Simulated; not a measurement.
## Guessed and relaxed cells of Li3ZrN2

This trial cell of Li3ZrN2 was written down by chemical analogy (P-4m2, No. 115). Its size is a guess.

start.cif

```cif
data_structure
_symmetry_space_group_name_H-M 'P-4m2'
_symmetry_Int_Tables_number 115
_cell_length_a 3.6300
_cell_length_b 3.6300
_cell_length_c 5.1400
_cell_angle_alpha 90.000
_cell_angle_beta 90.000
_cell_angle_gamma 90.000
_cell_volume 67.73
loop_
_atom_site_label
_atom_site_type_symbol
_atom_site_symmetry_multiplicity
_atom_site_Wyckoff_symbol
_atom_site_fract_x
_atom_site_fract_y
_atom_site_fract_z
_atom_site_occupancy
Li1 Li 1 b 0.50000 0.50000 0.00000 1
Li2 Li 1 c 0.50000 0.50000 0.50000 1
Li3 Li 1 d 0.00000 0.00000 0.50000 1
Zr1 Zr 1 a 0.00000 0.00000 0.00000 1
N1 N 2 g 0.00000 0.50000 0.24000 1
```

Theory: DFT PBE, scalar-relativistic, plane waves, PAW. Cutoff 420 eV, Gaussian smearing, Γ-centred meshes. Cell and atoms relax first on a coarse mesh, the cell is then made exact in the group found at 0.06 to 0.08 Å, and last on a converged mesh; the steps can't lower the symmetry of their start. No spin polarisation.

end.cif

```cif
data_structure
_symmetry_space_group_name_H-M 'P-4m2'
_symmetry_Int_Tables_number 115
_cell_length_a 3.6216
_cell_length_b 3.6216
_cell_length_c 5.2005
_cell_angle_alpha 90.000
_cell_angle_beta 90.000
_cell_angle_gamma 90.000
_cell_volume 68.21
loop_
_atom_site_label
_atom_site_type_symbol
_atom_site_symmetry_multiplicity
_atom_site_Wyckoff_symbol
_atom_site_fract_x
_atom_site_fract_y
_atom_site_fract_z
_atom_site_occupancy
Li1 Li 1 b 0.50000 0.50000 0.00000 1
Li2 Li 1 c 0.50000 0.50000 0.50000 1
Li3 Li 1 d 0.00000 0.00000 0.50000 1
Zr1 Zr 1 a 0.00000 0.00000 0.00000 1
N1 N 2 g 0.00000 0.50000 0.22554 1
```

The symmetry stays P-4m2 (No. 115). The volume per atom grows by 0.7 %, from 11.3 to 11.4 Å³. The shortest distance goes from 2.19 Å (Li–N and Zr–N) to 2.16 Å (Li–N and Zr–N).

| Quantity | Value |
| --- | --- |
| Volume per atom | 11.37 Å³ |
| Density | 3.41 g/cm³ |
| Energy over the elements | −0.65 eV/atom |
| Gap on the 8×8×6 mesh of the 6-atom cell | 0 eV (a metal) |

The zero of energy is the elements' standard structures at the same level (N₂ as a molecule); no fitted shifts are applied.

The last run used Gaussian smearing of 0.10 eV. Symmetry constrained the relaxation, so the result can be a saddle point. Another cell of the same search, in P4mm, lies 78 meV/atom lower, so this cell isn't the stable form at this level.

Wall time of the runs with 6 atoms in the input, where recorded: PBE single point, 20 s; PBE cell relaxation (3 runs), 5.9 to 94 s each. They ran on one thread of Intel Xeon at 2.7 GHz. Launch command: `dft run input.yaml --threads 1 --pin off --max-ram 2560MiB --backend cpu --events-out ev --progress --plain --runs-dir out`. Each time covers all that its run computed. The hosts were shared, so the times are rough. The program was a development build.
